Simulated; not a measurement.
Rigid (110) slab of LaSb, space group Fm-3m (No. 225):

```
CELL_PARAMETERS angstrom
4.63225 0.00000 0.00000
0.00000 6.55099 0.00000
0.00000 0.00000 23.94838
ATOMIC_POSITIONS crystal
La 0.50000 0.00000 0.35493
Sb 0.50000 0.50000 0.35493
La 0.00000 0.50000 0.45164
Sb 0.00000 0.00000 0.45164
La 0.50000 0.00000 0.55337
Sb 0.50000 0.50000 0.55130
La 0.00000 0.50000 0.63946
Sb 0.00000 0.00000 0.64710
```

The calculation used DFT PBE, scalar-relativistic, plane waves, PAW. Cutoff 420 eV; k points 6×5×1 on the computed 9-atom cell (Γ-centred); Gaussian smearing, width 0.10 eV; no spin polarisation. The cell repeats along c with a dipole correction in the vacuum.

An adatom of O is held over the places (i/4, j/4) of the 1×1 surface cell, counted from the highest atom (Sb), and only its height relaxes; one adatom per 30.3 Å².

(1) Among these places, where is the adatom most and least stable, and how far apart in energy?

The slab is thin and held rigid, with forces of up to 1.7 eV/Å left on its atoms, so relaxing it could reorder the places.

Without spin polarisation weakly bound places lie too high for an open-shell atom.

Spin-orbit coupling is left out, which matters for the bands of heavy elements. The rocksalt structure is a prototype's; whether LaSb takes it wasn't checked. A slab's gap narrower than the smearing isn't settled.

## Answers

(1) Lowest at (i, j) = (0, 1), (0, 3); highest at (0, 0), 2.29 eV above. All energies in eV:

```
i   j=0   j=1   j=2   j=3
0  2.29  0.00  1.83  0.00
1  2.19  0.09  1.55  0.09
2  0.43  1.02  0.00  1.02
3  2.19  0.09  1.55  0.09
```

Heights over the highest slab atom in Å:

```csv
i,j=0,j=1,j=2,j=3
0,1.90,1.16,1.70,1.16
1,1.52,0.56,1.31,0.56
2,-0.10,-0.62,-0.22,-0.62
3,1.52,0.56,1.31,0.56
```

Wall times, where recorded: PBE cell relaxation (2 atoms), 7.3 s; PBE relaxation (10 runs, 8 to 9 atoms), 82 s to 5.9 min each. They ran on 4 threads of Arm Neoverse V1. Launch command: `dft run input.yaml --threads 4 --pin off --max-ram 10240MiB --backend cpu --events-out ev --progress --plain --runs-dir out`. Each time covers all that its run computed. The hosts were shared, and the program was a development build.
